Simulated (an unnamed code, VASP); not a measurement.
# MgC62: VASP beside the unnamed code, part 2 of 2

One calculation is typed for both programs; each brings its own data sets. How far apart do they land? The cell is taken from a series of runs on this material, whose earlier steps may have relaxed, scaled, displaced or heated it; both programs get it as it stands.

VASP 6.6.1 and the unnamed code.

So far: The starting structure; the unnamed code: single point, HSE06.

In doubt: the hybrid run may have settled on a false gap or state (step 2), so the values of those runs are not to be relied on; a hybrid run on one k-point (step 2), which bears on gaps, levels and energies.

**3. VASP: single point, HSE06**

Level of this step: HSE06, spin-polarised from a ferrimagnetic start; plane waves and PAW (C, Mg) (VASP).

The same cell, functional, mesh and smearing now go to VASP, with its own data sets.

Lines of VASP's logs that name or quote its potential files are left out.

The run reads the wave functions of an earlier VASP run, which isn't shown here.

The input, INCAR:

```
SYSTEM = MgC62
PREC = Accurate
ENCUT = 520
EDIFF = 1E-06
NELM = 100
ISMEAR = -1
SIGMA = 0.01
LREAL = Auto
ALGO = Normal
LHFCALC = .TRUE.
AEXX = 0.25
GGA = PE
HFSCREEN = 0.208
LASPH = .TRUE.
NELECT = 251
NBANDS = 169
ISPIN = 2
MAGMOM = 0 0 0 -0 0 0.01 -0 0 0.01 -0 0 0.05 0 0.01 0 -0.01 -0 0 -0.02 0.02 0.02 0.15 0.01 -0 -0.02 -0.16 0 0 0 0 0 0.01 0 -0 0 0.02 0.15 0.02 0.02 -0 0.05 0 0 -0 0.01 0 0 -0 -0 -0.01 -0 0.01 0.01 0.01 0 0 0 -0 0.15 0.02 0.02 0.01 0.01
PRECFOCK = Fast
LORBIT = 11
LWAVE = .FALSE.
LCHARG = .FALSE.
ISIF = 2
NUPDOWN = 1
```

The input, POSCAR:

```
MgC62
1.0
    7.1076060000      0.0000000000      0.0000000000
    0.0000000000      7.1076060000      0.0000000000
    0.0000000000      0.0000000000      7.1076060000
C Mg
62 1
Direct
    0.0005892997      0.0009579119      0.9987087369
    0.9980993163      0.2503242077      0.2465711697
    0.2497904348      0.9991322237      0.2472482886
    0.2518349631      0.2517588555      0.9978618508
    0.1259293277      0.1261467950      0.1223969537
    0.1225292871      0.3732856809      0.3710690039
    0.3734609411      0.1243656957      0.3722788255
    0.3751981879      0.3758579829      0.1234960396
    0.9987293707      0.9994607749      0.4997015860
    0.0014525912      0.2517603616      0.7474613610
    0.2519619619      0.0024950533      0.7473348110
    0.2379813934      0.2412595229      0.4854461613
    0.1267658644      0.1273397384      0.6206789275
    0.1268151503      0.3775114976      0.8724912463
    0.3786205525      0.1273357068      0.8725441083
    0.9984981998      0.5008368854      0.0008183895
    0.9983198104      0.7497746195      0.2500977765
    0.2474026084      0.5017753026      0.2472213373
    0.2493052415      0.7527648355      0.0006872038
    0.1227423602      0.6257893134      0.1224693342
    0.1231552472      0.8767568267      0.3738059733
    0.3614341018      0.6355606927      0.3623762823
    0.3755144735      0.8762911046      0.1228127884
    0.9992740115      0.4998207804      0.4990986637
    0.9986192464      0.7527617262      0.7500013667
    0.2364953641      0.5153222389      0.7628191551
    0.2483076150      0.7516499394      0.4981514036
    0.1240440432      0.6266520989      0.6246966469
    0.1262429077      0.8772193904      0.8730583831
    0.3746127000      0.6266557605      0.8752649794
    0.3754634332      0.8758910695      0.6238410238
    0.4996077019      0.9994608979      0.0005875349
    0.5006564102      0.2489157177      0.2481533639
    0.7489935889      0.9988081971      0.2503059855
    0.7527363656      0.2503230677      0.0012056954
    0.6259316766      0.1231814900      0.1228108660
    0.6378037203      0.3613211228      0.3615066351
    0.8764929352      0.1231824302      0.3733746260
    0.8766303427      0.3749414868      0.1226763130
    0.4995749373      0.0005380588      0.4997352844
    0.5138710273      0.2412529171      0.7613402652
    0.7520555293      0.9991353698      0.7495188184
    0.7511573243      0.2489183307      0.4986554058
    0.6270297353      0.1243705786      0.6258436395
    0.6282421752      0.3732883566      0.8767747679
    0.8769078884      0.1261493782      0.8733702019
    0.8758133096      0.3758602735      0.6241033596
    0.5002123342      0.4998209829      0.0000380702
    0.4969656763      0.7487877845      0.2509630141
    0.7483646884      0.4981610338      0.2509506311
    0.7492059777      0.7497788580      0.0009876948
    0.6234548811      0.6240346041      0.1256474716
    0.6232239065      0.8738630506      0.3760860549
    0.8736586442      0.6240306347      0.3758591918
    0.8746529584      0.8749901452      0.1246474372
    0.5011629891      0.7516518447      0.7509985455
    0.7520901137      0.5017760062      0.7518992428
    0.7483462656      0.7487823713      0.5023494914
    0.6369262027      0.6355548859      0.6378658311
    0.6254983231      0.8767598606      0.8761556115
    0.8768363361      0.6257867004      0.8765658584
    0.8764907887      0.8762898160      0.6237966693
    0.4368344790      0.4358343118      0.5625467388
```

The input, KPOINTS:

```
Automatic mesh
0
Gamma
1 1 1
0 0 0
```

PAW data sets: C and Mg (PBE family, release 64).

Command:

```sh
export OMP_NUM_THREADS=3
mpirun -np 1 vasp_gam
```

Numbers of over 12 decimals in the logs are rounded to 6 here.

The log of the run:

```text
[banner, memory and clock lines left out]
running    1 mpi-ranks, on    1 nodes
[...]
Offloading initialized ...    1 GPUs detected
[...]
LDA part: xc-table for (Slater+PW92), standard interpolation
 found WAVECAR, reading the header
 POSCAR, INCAR and KPOINTS ok, starting setup
[...]
reading WAVECAR
 the WAVECAR file was read successfully
 initial charge from wavefunction
 entering main loop
       N       E                     dE             d eps       ncg     rms          rms(c)
DAV:   1    -0.630887377253E+03   -0.63089E+03   -0.82129E+00   710   0.767E+00    0.408E+00
DAV:   2    -0.630907162052E+03   -0.19785E-01   -0.13992E-01   784   0.888E-01    0.245E+00
DAV:   3    -0.630889564900E+03    0.17597E-01   -0.19475E-02   784   0.339E-01    0.133E+00
DAV:   4    -0.630885039835E+03    0.45251E-02   -0.67070E-03   760   0.186E-01    0.708E-01
[...]
DAV:  38    -0.630912113146E+03   -0.23522E-05   -0.11480E-05   592   0.369E-03    0.430E-03
DAV:  39    -0.630912114587E+03   -0.14408E-05   -0.70586E-06   527   0.292E-03    0.337E-03
DAV:  40    -0.630912115466E+03   -0.87896E-06   -0.43876E-06   430   0.235E-03
   1 F= -.63091212E+03 E0= -.63091212E+03  d E =-.115003E-12  mag=     1.0000
```

OUTCAR, selected parts (step 3):

```text
  FREE ENERGIE OF THE ION-ELECTRON SYSTEM (eV)
  ---------------------------------------------------
  free  energy   TOTEN  =      -630.9121154656 eV

  energy  without entropy=     -630.9121154656  energy(sigma->0) =     -630.91211547

 magnetization (x)
# of ion       s       p       d       tot
------------------------------------------
    1       -0.000   0.001   0.000   0.001
    2       -0.000   0.006   0.000   0.006
    3       -0.000   0.001   0.000   0.001
    4       -0.000  -0.003   0.000  -0.004
    5        0.000   0.002   0.000   0.002
    6        0.000   0.007   0.000   0.007
    7       -0.000  -0.003   0.000  -0.003
    8        0.000   0.005   0.000   0.005
    9        0.001   0.014   0.000   0.014
   10       -0.000  -0.003   0.000  -0.004
   11       -0.000   0.003   0.000   0.003
   12        0.006   0.060   0.000   0.065
   13       -0.000   0.002   0.000   0.002
[...]
--------------------------------------------------
tot          0.045   0.640   0.026   0.712

[... 1 further part left out ...]
```

The run ends at a pressure of 12.82 GPa, with forces up to 0.032 eV/Å.

**4. Side by side**

Known differences besides the potentials themselves: exact exchange at q = 0 is treated differently, which shows on coarse meshes; VASP keeps PBE cores, the unnamed code makes them for the functional; the cutoff is 420 eV in the unnamed code and 520 eV in VASP (PREC = Accurate, projectors in real space); VASP takes a coarser grid for exact exchange (PRECFOCK = Fast); site moments are counted in spheres of each program's own size. Total energies have different zeros and are not compared.

The two programs side by side:

```tsv
quantity	unnamed code	VASP	difference
total moment, fixed by the input (μB)	1.00	1.00	0.00
moment on C26 (μB)	-0.15	-0.20	+0.04
moment on C22 (μB)	0.15	0.19	-0.05
moment on C59 (μB)	0.15	0.19	-0.05
moment on C37 (μB)	0.15	0.19	-0.04
moment on C12 (μB)	0.05	0.07	-0.02
moment on C41 (μB)	0.05	0.07	-0.02
```

The largest component of a force difference here is 28 meV/Å. The cell carries a charge of -1 e against a uniform background, so its pressure also hangs on how the neutralising background is counted, and in a defect's cell a gap may be the spacing between its levels.

**5. Outcome**

```
difference in moment on C22 (single point, HSE06) : -0.045 μB
r.m.s. force difference (single point, HSE06)     : 8.7 meV/Å
```

**Reading.** The r.m.s. force difference is 8.7 meV/Å (single point, HSE06), within the 12 meV/Å picked in this series as the mark of a large difference. The data sets hold unlike numbers of valence electrons (259 in the unnamed code and 251 in VASP), so part of the differences may come from the potentials. Such differences can come from data sets, numerical settings and the points named under the comparisons, not from the functional's error against experiment.

[Lines on the potential files, build, host, timing and source positions are cut from VASP's logs without a mark.]

[Logs are printed without paths, hosts, clocks, repeated set-up lines and the standing remarks that a program may print on its own settings, such as how far it seeks lower states.]

[Hosts, paths, dates, database ids (printed as entryN), source tags and the programs' standing remarks are cut or masked in the printed files.]

[VASP runs that did not converge can be left out without a line of their own.]
